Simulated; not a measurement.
## What DFT gives for LaSi₃Ir

```
Ir Si La
1.0
    -0.03588    4.07286    0.00855
     4.33507   -0.03588    0.15059
     1.97660    2.00867   -4.77069
Ir Si La
1 3 1
Cartesian
  2.0034 2.0029 -4.7216
  4.2638 4.0093 -2.0910
  2.0192 4.0640 -3.7681
  4.0966 2.0805 -3.6586
  2.1629 2.0119 -1.3326
```

The numbers come from plane-wave PAW DFT: PBE, no spin polarisation, 420 eV, 5×5×4 (shifted by 0.5, 0.5, 0 steps) k points, fermi-dirac occupations (width 0.1 eV). Nothing was relaxed.

Question: What happens at the Fermi level?

Answer: It is a metal, with about 1.6 states/eV a cell as the mean within 0.25 eV of the Fermi level, mostly Si p (42 %), La d (19 %) and Ir d (14 %).

Question: What is the formation energy?

Answer: -0.72 eV an atom against the elements' usual phases (free molecules for gases, crystals otherwise, with no correction for O₂ or N₂), so it is bound against them; other compounds may still compete. Relaxing would lower it.

Question: Give the Bader charges.

Answer: Bader charges in e: La +1.41, Si -0.09 to +0.88, Ir -2.58. In the mean La gives up most and Ir takes most.

Question: Is the cell too large or too small?

Answer: The pressure is 13.7 GPa (compression positive), so with the atoms held at these fractions the cell would first expand; the forces are large, so a full relaxation may end otherwise. The principal stresses 5.1, 14.6, 21.3 GPa differ, so its shape would change too.

Question: Which atom feels the largest force, and which way?

Answer: The largest is on Si3: 2.25 eV/Å, components (-0.36, -0.51, 2.16). It makes 128° with the line to a nearest neighbour, Ir1 at 2.22 Å.

Origin: a strained cell with displaced atoms, so it need not be a known compound. Caveats: the k mesh is coarse if the cell is a metal; atoms or cell far from equilibrium; f levels without a U or exact exchange are poorly placed.

The run behind this (5 atoms in its input) took 38 s of wall time on 2 threads (processor not recorded). The program was a development build.
